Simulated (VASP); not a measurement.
# MgO (Fm-3m) in VASP: settings compared

One crystal, MgO, is run at these levels: r2SCAN, PBE; tasks: relaxation of cell and atoms.

Program: VASP 6.6.1. These are calculated values, not measurements. Logs are shortened: lines on timing, memory, paths and dates and some standing lists are left out, and cuts for length are marked.

### Step 1. The structure

The structure is cubic, space group Fm-3m (No. 225). Conventional cell: a = 4.217 Å, b = 4.217 Å, c = 4.217 Å, α = 90.00°, β = 90.00°, γ = 90.00°. Mg (site symmetry m-3m) has 6 O at 2.11 Å as nearest neighbours. O (site symmetry m-3m) is surrounded by 6 Mg at 2.11 Å.

The cell was built by a generator and needn't be a form met in nature.

### Step 2. Relaxation of cell and atoms, r2SCAN

INCAR

```
SYSTEM = MgO
ALGO = Normal
EDIFF = 1E-6
EDIFFG = -0.01
ENCUT = 600
IBRION = 2
ISIF = 3
ISMEAR = 0
LASPH = .TRUE.
LCHARG = .FALSE.
LMIXTAU = .TRUE.
LREAL = .FALSE.
LWAVE = .FALSE.
METAGGA = R2SCAN
NELM = 80
NSW = 90
PREC = Accurate
SIGMA = 0.03
```

KPOINTS

```
k-points
0
G
  14 14 14
  0 0 0
```

POSCAR

```
MgO
1.0
    0.0000000000      2.1085000000      2.1085000000
    2.1085000000      0.0000000000      2.1085000000
    2.1085000000      2.1085000000      0.0000000000
Mg O
1 1
Direct
    0.0000000000      0.0000000000      0.0000000000
    0.5000000000      0.5000000000      0.5000000000
```

Potentials or basis: VASP PAW PBE potentials, release 64 (Mg, O).

On the command line:

```bash
cat potpaw_PBE.64/Mg/POTCAR potpaw_PBE.64/O/POTCAR > POTCAR
mpirun -np 1 vasp_std > vasp.out
```

OUTCAR:

```text
SYSTEM = MgO
   EDIFF = 1E-6
   EDIFFG = -0.01
   ENCUT = 600
   IBRION = 2
   ISIF = 3
   ISMEAR = 0
   LASPH = .TRUE.
   LREAL = .FALSE.
   METAGGA = R2SCAN
   NELM = 80
   NSW = 90
   PREC = Accurate

 ion  position               nearest neighbor table
   1  0.000  0.000  0.000-   2 2.11   2 2.11   2 2.11   2 2.11   2 2.11   2 2.11
   2  0.500  0.500  0.500-   1 2.11   1 2.11   1 2.11   1 2.11   1 2.11   1 2.11

  LATTYP: Found a face centered cubic cell.
 ALAT       =     4.2170000000

  Lattice vectors:

 A1 = (   0.0000000000,   2.1085000000,   2.1085000000)
 A2 = (   2.1085000000,   0.0000000000,   2.1085000000)
 A3 = (   2.1085000000,   2.1085000000,   0.0000000000)

Analysis of symmetry for initial positions (statically):
=====================================================================
 Subroutine PRICEL returns:
 Original cell was already a primitive cell.

 Routine SETGRP: Setting up the symmetry group for a
 face centered cubic supercell.

 Subroutine GETGRP returns: Found 48 space group operations
 (whereof 48 operations were pure point group operations)
 out of a pool of 48 trial point group operations.

The static configuration has the point symmetry O_h .

Analysis of symmetry for dynamics (positions and initial velocities):
=====================================================================
 Subroutine PRICEL returns:
 Original cell was already a primitive cell.

 Routine SETGRP: Setting up the symmetry group for a
 face centered cubic supercell.

 Subroutine GETGRP returns: Found 48 space group operations
 (whereof 48 operations were pure point group operations)
 out of a pool of 48 trial point group operations.

The dynamic configuration has the point symmetry O_h .

 Subroutine INISYM returns: Found 48 space group operations
 (whereof 48 operations are pure point group operations),
 and found     1 'primitive' translations

----------------------------------------------------------------------------------------

                                     Primitive cell

  volume of cell :      18.7478

  direct lattice vectors                    reciprocal lattice vectors
     0.000000000  2.108500000  2.108500000    -0.237135404  0.237135404  0.237135404
     2.108500000  0.000000000  2.108500000     0.237135404 -0.237135404  0.237135404
     2.108500000  2.108500000  0.000000000     0.237135404  0.237135404 -0.237135404

  length of vectors
[... 98 lines left out ...]
   EFERMI_NEDOS =   21; number of points for ismear=-14 and -15
   IALGO  =     38    algorithm
   IMIX   =      4    mixing-type and parameters
     AMIX     =   0.40;   BMIX     =  1.00
     AMIX_MAG =   1.60;   BMIX_MAG =  1.00
  volume/ion in A,a.u.               =       9.37        63.26
  Fermi-wavevector in a.u.,A,eV,Ry     =   1.232503  2.329092 20.668107  1.519063
  Thomas-Fermi vector in A             =   2.367270
   LORBIT       =      0    0 simple, 1 ext, 2 COOP (PROOUT), +10 PAW based schemes
   METAGGA = R2SCAN    functional components
   LHFCALC =     F    Hartree Fock is set to
   AEXX    =    0.0000 exact exchange contribution
   IVDW    =     0    specifies the selected vdW correction
   LEPSILON=     F    determine dielectric tensor
   LRPA    =     F    only Hartree local field effects (RPA)
 conjugate gradient relaxation of ions
 non-spin polarized calculation
 Gauss-broadening in eV      SIGMA  =   0.03
  energy-cutoff  :      600.00
  volume of cell :       18.75
 maximum number of plane-waves:       637
   NGX = 11   NGY = 11   NGZ = 11

--------------------------------------- Ionic step        1  -------------------------------------------

 number of electron       8.0000005 magnetization

 Free energy of the ion-electron system (eV)
  ---------------------------------------------------
  ext. energy  EPLUGINS =         0.00000000
  ---------------------------------------------------
  free energy    TOTEN  =       -16.16318943 eV

  energy without entropy =      -16.16318943  energy(sigma->0) =      -16.16318943

------------------------ aborting loop because EDIFF is reached ----------------------------------------

  FORCE on cell =-STRESS in cart. coord.  units (eV):
  Direction    XX          YY          ZZ          XY          YZ          ZX
  --------------------------------------------------------------------------------------
  -------------------------------------------------------------------------------------
  Total       -0.3309282     -0.3309282     -0.3309282      0.0000000      0.0000000      0.0000000
  in kB      -28.2809217    -28.2809217    -28.2809217      0.0000000      0.0000000      0.0000000
  external PRESSURE =     -28.2809217 kB  Pullay stress =       0.0000000 kB
[... 59 lines left out ...]
--------------------------------------- Ionic step        3  -------------------------------------------

 number of electron       8.0000004 magnetization

 Free energy of the ion-electron system (eV)
  ---------------------------------------------------
  ext. energy  EPLUGINS =         0.00000000
  ---------------------------------------------------
  free energy    TOTEN  =       -16.16606655 eV

  energy without entropy =      -16.16606655  energy(sigma->0) =      -16.16606655

 E-fermi :   3.0554     XC(G=0): -11.6640

 val. band max:        2.8751542545   @ k =   0.0000   0.0000   0.0000
 cond. band min:       8.6224540067   @ k =   0.0000   0.0000   0.0000
 fundamental gap:      5.7472997522
 Fermi energy:         3.0554412339

 k-point     1 :       0.0000    0.0000    0.0000
  band No.  band energies     occupation
      1     -15.3949      2.00000
      2       2.8752      2.00000
      3       2.8752      2.00000
      4       2.8752      2.00000
      5       8.6225      0.00000
      6      19.7935      0.00000
      7      19.7935      0.00000
      8      19.7935      0.00000
[... 243 lines left out ...]
 k-point    24 :       0.2857    0.1429    0.0000
  band No.  band energies     occupation
      1     -14.7078      2.00000
      2       0.2265      2.00000
      3       2.2207      2.00000
      4       2.2692      2.00000
      5      11.6418      0.00000
      6      15.8448      0.00000
      7      20.1695      0.00000
      8      21.1688      0.00000

 [... further k-points ...]

------------------------ aborting loop because EDIFF is reached ----------------------------------------

  FORCE on cell =-STRESS in cart. coord.  units (eV):
  Direction    XX          YY          ZZ          XY          YZ          ZX
  --------------------------------------------------------------------------------------
  -------------------------------------------------------------------------------------
  Total        0.0010746      0.0010746      0.0010746      0.0000000      0.0000000      0.0000000
  in kB        0.0934299      0.0934299      0.0934299      0.0000000      0.0000000      0.0000000
  external PRESSURE =       0.0934299 kB  Pullay stress =       0.0000000 kB
[... 17 lines left out ...]
  FREE ENERGIE OF THE ION-ELECTRON SYSTEM (eV)
  ---------------------------------------------------
  free  energy   TOTEN  =       -16.1660665500 eV

  energy  without entropy=      -16.1660665500  energy(sigma->0) =      -16.16606655

 reached required accuracy - stopping structural energy minimisation
```

OSZICAR:

```text
N       E                     dE             d eps       ncg     rms          rms(c)
DAV:   1     0.125976864024E+02    0.12598E+02   -0.53882E+03  1928   0.103E+03
DAV:   2    -0.193443585998E+02   -0.31942E+02   -0.30711E+02  1984   0.159E+02
DAV:   3    -0.198505600164E+02   -0.50620E+00   -0.50620E+00  2104   0.232E+01
DAV:   4    -0.198515003767E+02   -0.94036E-03   -0.94036E-03  2216   0.941E-01
[... 33 lines left out ...]
DAV:   6    -0.161660744837E+02   -0.35299E-04   -0.18661E-06  1736   0.225E-02    0.862E-04
DAV:   7    -0.161660641232E+02    0.10360E-04   -0.47171E-07  1120   0.948E-03    0.399E-04
DAV:   8    -0.161660678785E+02   -0.37553E-05   -0.11063E-07   912   0.481E-03    0.469E-05
DAV:   9    -0.161660664890E+02    0.13895E-05   -0.63846E-09   856   0.111E-03    0.171E-05
DAV:  10    -0.161660665500E+02   -0.61003E-07   -0.14119E-10   904   0.169E-04
   3 F= -.16166067E+02 E0= -.16166067E+02  d E =-.287712E-02
```

It took 2.7 min on 1 thread of Intel Xeon Platinum 8488C (Sapphire Rapids), shared host; peak memory 0.16 GiB.

What came out:

```
Free energy                            : -16.1661 eV
Relaxed volume                         : 9.21 Å³/atom
Relaxed cell                           : a = 2.965 Å, b = 2.965 Å, c = 2.965 Å, α = 60.00°, β = 60.00°, γ = 60.00°
Space group after relaxing (to 0.05 Å) : Fm-3m (No. 225)
Energy gained by relaxing              : 1.4 meV/atom
Ionic steps                            : 3
Pressure after relaxing                : 0.0 GPa
Band gap on the k mesh                 : 5.75 eV, direct
```

The path:
| step | energy change (eV) | largest force (eV/Å) | pressure (GPa) | volume (Å³) |
| --- | --- | --- | --- | --- |
| 1 | 0.0000 | 0.0000 | -2.83 | 18.75 |
| 2 | -0.0024 | 0.0000 | 1.18 | 18.30 |
| 3 | -0.0029 | 0.0000 | 0.01 | 18.43 |

Final structure:
```
Mg O
1.0
     0.00000    2.09642    2.09642
     2.09642    0.00000    2.09642
     2.09642    2.09642    0.00000
Mg O
1 1
Cartesian
  0.0000 0.0000 0.0000
  2.0964 2.0964 2.0964
```

Levels at points of the mesh, in eV from the valence-band top:
| k point | band 2 | band 3 | band 4 | band 5 | band 6 | band 7 |
| --- | --- | --- | --- | --- | --- | --- |
| (0.00, 0.00, 0.00) | 0.00 | 0.00 | 0.00 | 5.75 | 16.92 | 16.92 |
| (0.50, 0.00, 0.00) | -4.67 | -0.69 | -0.69 | 8.90 | 13.97 | 17.57 |
| (0.50, 0.50, 0.00) | -4.16 | -1.39 | -1.39 | 10.05 | 11.22 | 14.44 |

Caveat: the PAW data sets were made with another functional, which shifts forces and pressure a little.

### Step 3. Relaxation of cell and atoms, r2SCAN

This run uses another cell than the first one, of 9.21 Å³/atom, 0.983 times its volume.

Changes to INCAR since step 2:

```diff
@@ -2,4 +2,4 @@
 ALGO = Normal
-EDIFF = 1E-6
-EDIFFG = -0.01
+EDIFF = 1E-7
+EDIFFG = -0.005
 ENCUT = 600
```

KPOINTS is that of step 2.

POSCAR

```
MgO                                     
1.0
    0.0000000000      2.0964159674      2.0964159674
    2.0964159674      0.0000000000      2.0964159674
    2.0964159674      2.0964159674      0.0000000000
  Mg              O             
     1     1
Direct
     0.0000000000000000    0.0000000000000000    0.0000000000000000
     0.5000000000000000    0.5000000000000000    0.5000000000000000
```

Potentials or basis: VASP PAW PBE potentials, release 64 (Mg, O).

On the command line:

```bash
cat potpaw_PBE.64/Mg/POTCAR potpaw_PBE.64/O/POTCAR > POTCAR
mpirun -np 1 vasp_std > vasp.out
```

Wall time 79 s (1 thread of Intel Xeon Platinum 8488C (Sapphire Rapids), shared host); peak memory 0.15 GiB.

The run converged. Its results:

```yaml
Free_energy: -16.1652 eV
Pressure_after_relaxing: 0.0 GPa
Band_gap_on_the_k_mesh: 5.75 eV, direct
```

Final structure:
```xyz
2
Lattice="0.0000 2.0964 2.0964 2.0964 0.0000 2.0964 2.0964 2.0964 0.0000" Properties=species:S:1:pos:R:3 pbc="T T T"
Mg    0.0000    0.0000    0.0000
O     2.0964    2.0964    2.0964
```

Levels at points of the mesh, in eV from the valence-band top:
```
           k point  band 1  band 2  band 3  band 4  band 5  band 6  band 7  band 8
(0.00, 0.00, 0.00)  -18.27    0.00    0.00    0.00    5.75   16.92   16.92   16.92
(0.50, 0.00, 0.00)  -16.99   -4.67   -0.69   -0.69    8.90   13.97   17.57   17.57
(0.50, 0.50, 0.00)  -16.73   -4.16   -1.39   -1.39   10.05   11.22   14.44   20.59
```

Caveat: the relaxation stopped at its first step, so nothing moved; the PAW data sets were made with another functional, which shifts forces and pressure a little. r2SCAN opens gaps a little over a GGA but as a rule still falls short of measured ones.

### Step 4. Relaxation of cell and atoms, PBE

INCAR

```
SYSTEM = MgO
ALGO = Normal
EDIFF = 1E-6
EDIFFG = -0.01
ENCUT = 600
GGA = PE
IBRION = 2
ISIF = 3
ISMEAR = 0
LASPH = .TRUE.
LCHARG = .FALSE.
LREAL = .FALSE.
LWAVE = .FALSE.
NELM = 80
NSW = 90
PREC = Accurate
SIGMA = 0.03
```

KPOINTS is that of step 3.

POSCAR

```
MgO
1.0
    0.0000000000      2.1085000000      2.1085000000
    2.1085000000      0.0000000000      2.1085000000
    2.1085000000      2.1085000000      0.0000000000
Mg O
1 1
Direct
    0.0000000000      0.0000000000      0.0000000000
    0.5000000000      0.5000000000      0.5000000000
```

On the command line:

```bash
cat potpaw_PBE.64/Mg/POTCAR potpaw_PBE.64/O/POTCAR > POTCAR
mpirun -np 1 vasp_std > vasp.out
```

It took 10 s on 1 thread of Intel Xeon 6975P-C (Granite Rapids), shared host; peak memory 0.15 GiB.

It converged, with:

```yaml
Free_energy: -11.9141 eV
Relaxed_volume: 9.56 Å³/atom
Relaxed_cell: a = 3.002 Å, b = 3.002 Å, c = 3.002 Å, α = 60.00°, β = 60.00°, γ = 60.00°
Space_group_after_relaxing_to_0.05_Å: Fm-3m (No. 225)
Energy_gained_by_relaxing: 1.8 meV/atom
Ionic_steps: 3
Pressure_after_relaxing: 0.0 GPa
Band_gap_on_the_k_mesh: 4.50 eV, direct
```

The path:
```
step  energy change (eV)  largest force (eV/Å)  pressure (GPa)  volume (Å³)
   1              0.0000                0.0000            3.09        18.75
   2             -0.0032                0.0000           -0.93        19.24
   3             -0.0036                0.0000           -0.01        19.12
```

Final structure:
```cif
data_structure
_symmetry_space_group_name_H-M 'P 1'
_symmetry_Int_Tables_number 1
_cell_length_a 3.0016
_cell_length_b 3.0016
_cell_length_c 3.0016
_cell_angle_alpha 60.000
_cell_angle_beta 60.000
_cell_angle_gamma 60.000
_cell_volume 19.12
loop_
_atom_site_label
_atom_site_type_symbol
_atom_site_fract_x
_atom_site_fract_y
_atom_site_fract_z
_atom_site_occupancy
Mg1 Mg 0.00000 0.00000 0.00000 1
O1 O 0.50000 0.50000 0.50000 1
```

Levels at points of the mesh, in eV from the valence-band top:
| k point | band 2 | band 3 | band 4 | band 5 | band 6 | band 7 |
| --- | --- | --- | --- | --- | --- | --- |
| (0.00, 0.00, 0.00) | 0.00 | 0.00 | 0.00 | 4.50 | 15.67 | 15.67 |
| (0.50, 0.00, 0.00) | -4.51 | -0.63 | -0.63 | 7.75 | 12.34 | 16.07 |
| (0.50, 0.50, 0.00) | -3.99 | -1.32 | -1.32 | 9.09 | 9.72 | 12.85 |
